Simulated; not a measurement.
Polymorphs of Ba3InBP2

All numbers below come from an electronic-structure code, DFT PBE, scalar-relativistic, plane waves, PAW. All cells share a 420 eV cutoff and Γ-centred k meshes spaced at most about 0.3 Å⁻¹ (about 0.25 or finer for metals, 2π included). No spin polarisation.

Formation energies are uncorrected and refer to the elements' standard structures at the same level. The references include black phosphorus.

All energies are static (0 K, no zero-point motion). Larger cells and other orderings weren't all tried, so the list isn't exhaustive. The reference form of P is held partly by dispersion forces, which this level lacks.

Invented guesses were relaxed alike, and ends that match in structure were merged. ΔE counts from the first row. Coordination counts B, Ba or In atoms around P (for each partner element, those within 1.25 times its shortest distance or 1.15 times the sum of covalent radii, where it is the nearest in units of that sum or under 1.3; a plus sign parts groups by distance over the sum of covalent radii).

```json
{"#": "1", "reached from": "random cell", "type and space group": "R32 (No. 155)", "atoms": "7", "Å³/atom": "36.6", "coordination": "P 1+6", "ΔE (meV/atom)": "0", "gap on mesh (eV)": "0.00"}
{"#": "2", "reached from": "random cell", "type and space group": "R-3m (No. 166)", "atoms": "7", "Å³/atom": "39.9", "coordination": "P 4", "ΔE (meV/atom)": "197", "gap on mesh (eV)": "0.00"}
{"#": "3", "reached from": "random cell", "type and space group": "P6/mmm (No. 191)", "atoms": "7", "Å³/atom": "37.1", "coordination": "P 6", "ΔE (meV/atom)": "276", "gap on mesh (eV)": "0.00"}
```

The lowest: Space group R32 (No. 155), trigonal, a = 8.405 Å, c = 12.578 Å. Ba has 1 B at 3.01 Å, 2 In at 3.42 Å and 4 P at 3.49–3.62 Å; In is surrounded by 6 Ba at 3.42 Å; B is surrounded by 2 P at 1.78 Å and 3 Ba at 3.01 Å; P has 1 B at 1.78 Å, 6 Ba at 3.49–3.62 Å and 1 P at 3.56 Å. Its energy over the elements is −0.44 eV/atom. It lies below the elements, which doesn't yet make it stable against other compounds or structures. An observed structure of this formula, if there is one, may be missing.

Space group R32:H (No. 155). a = 8.405 Å, b = 8.405 Å, c = 12.578 Å, α = 90.00°, β = 90.00°, γ = 120.00°
| atom | site | symmetry | x | y | z |
| --- | --- | --- | --- | --- | --- |
| Ba | 9e | .2 | 0.9757 | 0.6667 | 0.1667 |
| In | 3a | 32 | 0.0000 | 0.0000 | 0.0000 |
| B | 3b | 32 | 0.3333 | 0.6667 | 0.1667 |
| P | 6c | 3. | 0.3333 | 0.6667 | 0.3082 |

The second: Space group R-3m (No. 166), trigonal, a = 8.985 Å, c = 11.980 Å. Ba is surrounded by 2 In at 3.27 Å and 2 P at 3.40 Å; In is surrounded by 6 Ba at 3.27 Å; B is surrounded by 2 P at 1.80 Å; P has 1 B at 1.80 Å and 3 Ba at 3.40 Å. Counting B, Ba or In atoms around P, the first has P 1+6 and the second has P 4. Cells relaxed within their symmetry can be saddle points. Some candidate types were left out of the draw beforehand, so a known form may be missing.
